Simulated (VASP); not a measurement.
Runs of VASP 6.6.1 on SiTe2. The structure is cubic, space group Fm-3m (No. 225). Conventional cell: a = 6.951 Å, b = 6.951 Å, c = 6.951 Å, α = 90.00°, β = 90.00°, γ = 90.00°. Si (site symmetry m-3m) is surrounded by 8 Te at 3.01 Å. Te (site symmetry -43m) is surrounded by 4 Si at 3.01 Å. The cell was built by a generator and needn't be a form met in nature.

```csv
task,level,cell,k mesh,cutoff (eV),exchange at q = 0,grid for exact exchange (PRECFOCK),screening parameter,mesh quality,gap on the mesh (eV),pressure (GPa),relaxed volume (Å³/atom)
relaxation of cell and atoms,r2SCAN,relaxed,6 × 6 × 6,600,-,-,-,not flagged,none,0.0,(a)
single point,HSE06,"Fm-3m, 27.78 Å³/atom",4 × 4 × 4,520,truncated,Normal,0.2079 1/A,coarse,none,-1.6,-
single point,r2SCAN,"Fm-3m, 27.78 Å³/atom",6 × 6 × 6,520,-,-,-,not flagged,none,0.0,-
single point,PBE,"Fm-3m, 27.98 Å³/atom",6 × 6 × 6,520,-,-,-,not flagged,none,0.0,-
relaxation of cell and atoms,PBE,relaxed,6 × 6 × 6,600,-,-,-,not flagged,none,0.0,27.98
```

Alike in all rows: potentials or basis VASP PAW PBE potentials, release 64 (Si, Te); no spin polarisation; smearing fermi-dirac 0.02 eV.

Estimate the missing entries.

(a) 27.78.

Caveats: some runs use coarse meshes; the PAW data sets were made with another functional, which shifts forces and pressure a little (some runs); the volume moved by over 15 % at a fixed basis, so the end points are rough (some runs).

A k mesh can miss the band edges, and the runs leave out spin-orbit coupling on Te.

A gap of «none» marks a metal or a gap under the smearing width.

Wall time of the runs with 3 atoms in the input: PBE single point, 29 s; PBE cell relaxation, 81 s; r2SCAN single point, 90 s; r2SCAN cell relaxation, 4.1 min; HSE06 single point, 16 min. They ran on one MPI rank of Intel Xeon Platinum 8259CL (Skylake/Cascade Lake). Launch command: `mpirun -np 1 vasp_std > vasp.out`. The times give a sense of scale, and aren't a controlled comparison. The hosts were shared, so the times are rough.
